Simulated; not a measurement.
This is a relaxation of cell and atoms with a plane-wave code on Sr₂ZrGeO₆ on the sites of the cubic perovskite structure (relaxed group P4/mmm); the level of theory is r2SCAN. It starts from the PBE minimum.

```yaml
crystal:
  lattice:
    - [4.0727225853, 0.0, 0.0]
    - [0.0, 4.0727225853, 0.0]
    - [0.0, 0.0, 7.886294664]
  atoms:
    - { symbol: Sr, position: [0.0, 0.0, 0.7317151398] }
    - { symbol: Zr, position: [0.5, 0.5, 0.0] }
    - { symbol: O, position: [0.0, 0.5, 0.0] }
    - { symbol: O, position: [0.5, 0.0, 0.0] }
    - { symbol: O, position: [0.5, 0.5, 0.7327208991] }
    - { symbol: Sr, position: [0.0, 0.0, 0.2682848602] }
    - { symbol: Ge, position: [0.5, 0.5, 0.5] }
    - { symbol: O, position: [0.0, 0.5, 0.5] }
    - { symbol: O, position: [0.5, 0.0, 0.5] }
    - { symbol: O, position: [0.5, 0.5, 0.2672791009] }
kpoints:
  mp_grid: { grid: [6, 6, 4] }
hamiltonian:
  xc: r2scan
scf:
  occupations: { method: fermi_dirac, width: 0.02 }
relax:
  f_tol: 0.005
  cell: {}
output:
  write_density: true
  write_potential: true
  elf: true
  volumetric_format: npy
```

The trajectory has 6 recorded frames, each with positions in Å and forces in eV/Å. Some frames, the last among them, repeat a geometry solved again on a basis re-selected at its cell; pressure is positive in compression.

Step 1: energy 0.0 meV/atom from step 1, largest force component 0.385 eV/Å, pressure -4.47 GPa
```xyz
10
Lattice="4.0727 0.0000 0.0000 0.0000 4.0727 0.0000 0.0000 0.0000 7.8863" Properties=species:S:1:pos:R:3:forces:R:3 pbc="T T T"
Sr    0.0000    0.0000    5.7705    0.0000    0.0000   -0.0213
Zr    2.0364    2.0364    0.0000    0.0000    0.0000    0.0000
O     0.0000    2.0364    0.0000    0.0000    0.0000    0.0000
O     2.0364    0.0000    0.0000    0.0000    0.0000    0.0000
O     2.0364    2.0364    5.7785    0.0000    0.0000   -0.3851
Sr    0.0000    0.0000    2.1158    0.0000    0.0000    0.0213
Ge    2.0364    2.0364    3.9431    0.0000    0.0000    0.0000
O     0.0000    2.0364    3.9431    0.0000    0.0000    0.0000
O     2.0364    0.0000    3.9431    0.0000    0.0000    0.0000
O     2.0364    2.0364    2.1078    0.0000    0.0000    0.3851
```

Step 2: energy -5.2 meV/atom from step 1, largest force component 0.334 eV/Å, pressure +0.37 GPa
```xyz
10
Lattice="4.0310 0.0000 0.0000 0.0000 4.0310 0.0000 0.0000 0.0000 7.8166" Properties=species:S:1:pos:R:3:forces:R:3 pbc="T T T"
Sr    0.0000    0.0000    5.7229    0.0000    0.0000    0.0199
Zr    2.0155    2.0155    0.0000    0.0000    0.0000    0.0000
O     0.0000    2.0155    0.0000    0.0000    0.0000    0.0000
O     2.0155    0.0000    0.0000    0.0000    0.0000    0.0000
O     2.0155    2.0155    5.7274    0.0000    0.0000   -0.3345
Sr    0.0000    0.0000    2.0937    0.0000    0.0000   -0.0199
Ge    2.0155    2.0155    3.9083    0.0000    0.0000    0.0000
O     0.0000    2.0155    3.9083    0.0000    0.0000    0.0000
O     2.0155    0.0000    3.9083    0.0000    0.0000    0.0000
O     2.0155    2.0155    2.0891    0.0000    0.0000    0.3345
```

**Question.** How does the relaxation go on, and where does it end?

**Answer.**
Step 3: energy -5.4 meV/atom from step 1, largest force component 0.097 eV/Å, pressure -0.05 GPa
```xyz
10
Lattice="4.0349 0.0000 0.0000 0.0000 4.0349 0.0000 0.0000 0.0000 7.8198" Properties=species:S:1:pos:R:3:forces:R:3 pbc="T T T"
Sr    0.0000    0.0000    5.7316    0.0000    0.0000   -0.0973
Zr    2.0174    2.0174    0.0000    0.0000    0.0000    0.0000
O     0.0000    2.0174    0.0000    0.0000    0.0000    0.0000
O     2.0174    0.0000    0.0000    0.0000    0.0000    0.0000
O     2.0174    2.0174    5.7231    0.0000    0.0000   -0.0515
Sr    0.0000    0.0000    2.0883    0.0000    0.0000    0.0973
Ge    2.0174    2.0174    3.9099    0.0000    0.0000    0.0000
O     0.0000    2.0174    3.9099    0.0000    0.0000    0.0000
O     2.0174    0.0000    3.9099    0.0000    0.0000    0.0000
O     2.0174    2.0174    2.0967    0.0000    0.0000    0.0515
```

Step 4: energy -5.5 meV/atom from step 1, largest force component 0.015 eV/Å, pressure -0.10 GPa
```xyz
10
Lattice="4.0369 0.0000 0.0000 0.0000 4.0369 0.0000 0.0000 0.0000 7.8180" Properties=species:S:1:pos:R:3:forces:R:3 pbc="T T T"
Sr    0.0000    0.0000    5.7201    0.0000    0.0000   -0.0043
Zr    2.0185    2.0185    0.0000    0.0000    0.0000    0.0000
O     0.0000    2.0185    0.0000    0.0000    0.0000    0.0000
O     2.0185    0.0000    0.0000    0.0000    0.0000    0.0000
O     2.0185    2.0185    5.7190    0.0000    0.0000   -0.0150
Sr    0.0000    0.0000    2.0979    0.0000    0.0000    0.0043
Ge    2.0185    2.0185    3.9090    0.0000    0.0000    0.0000
O     0.0000    2.0185    3.9090    0.0000    0.0000    0.0000
O     2.0185    0.0000    3.9090    0.0000    0.0000    0.0000
O     2.0185    2.0185    2.0990    0.0000    0.0000    0.0150
```

Step 5: energy -5.5 meV/atom from step 1, largest force component 0.001 eV/Å, pressure 0.00 GPa
```xyz
10
Lattice="4.0365 0.0000 0.0000 0.0000 4.0365 0.0000 0.0000 0.0000 7.8153" Properties=species:S:1:pos:R:3:forces:R:3 pbc="T T T"
Sr    0.0000    0.0000    5.7176    0.0000    0.0000    0.0011
Zr    2.0182    2.0182    0.0000    0.0000    0.0000    0.0000
O     0.0000    2.0182    0.0000    0.0000    0.0000    0.0000
O     2.0182    0.0000    0.0000    0.0000    0.0000    0.0000
O     2.0182    2.0182    5.7165    0.0000    0.0000    0.0014
Sr    0.0000    0.0000    2.0977    0.0000    0.0000   -0.0011
Ge    2.0182    2.0182    3.9077    0.0000    0.0000    0.0000
O     0.0000    2.0182    3.9077    0.0000    0.0000    0.0000
O     2.0182    0.0000    3.9077    0.0000    0.0000    0.0000
O     2.0182    2.0182    2.0988    0.0000    0.0000   -0.0014
```

Step 6: energy -5.3 meV/atom from step 1, largest force component 0.002 eV/Å, pressure +0.01 GPa
```xyz
10
Lattice="4.0365 0.0000 0.0000 0.0000 4.0365 0.0000 0.0000 0.0000 7.8153" Properties=species:S:1:pos:R:3:forces:R:3 pbc="T T T"
Sr    0.0000    0.0000    5.7176    0.0000    0.0000    0.0013
Zr    2.0182    2.0182    0.0000    0.0000    0.0000    0.0000
O     0.0000    2.0182    0.0000    0.0000    0.0000    0.0000
O     2.0182    0.0000    0.0000    0.0000    0.0000    0.0000
O     2.0182    2.0182    5.7165    0.0000    0.0000    0.0018
Sr    0.0000    0.0000    2.0977    0.0000    0.0000   -0.0013
Ge    2.0182    2.0182    3.9077    0.0000    0.0000    0.0000
O     0.0000    2.0182    3.9077    0.0000    0.0000    0.0000
O     2.0182    0.0000    3.9077    0.0000    0.0000    0.0000
O     2.0182    2.0182    2.0988    0.0000    0.0000   -0.0018
```

The walk took 5 steps, besides SCFs solved again on a fresh basis, and changed the volume by -2.7 %. The last SCF, on a fresh basis, lies 5.3 meV an atom below the first. Final cell: it is tetragonal, P4/mmm (No. 123); a = 4.036 Å, c = 7.815 Å in the conventional setting, 12.73 Å³ an atom. Sr has 12 O at 2.71–2.91 Å; Zr has 6 O at 2.02–2.10 Å; O has 2 Zr at 2.02 Å and 4 Sr at 2.91 Å; O has 1 Ge at 1.81 Å and 1 Zr at 2.10 Å and 4 Sr at 2.85 Å; Ge has 6 O at 1.81–2.02 Å; O has 2 Ge at 2.02 Å and 4 Sr at 2.71 Å.

Command: `dft run input.yaml --threads 4 --pin off --max-ram 6451MiB --backend cpu --events-out ev --progress --plain --runs-dir out`. It took 29 s on 4 threads of Intel(R) Xeon(R) Platinum 8488C (Sapphire Rapids), on a shared host, load about 0.5 per core; peak host memory 0.89 GiB.

Simulation only: spin-unpolarised, and no claim that this is the phase found in nature.
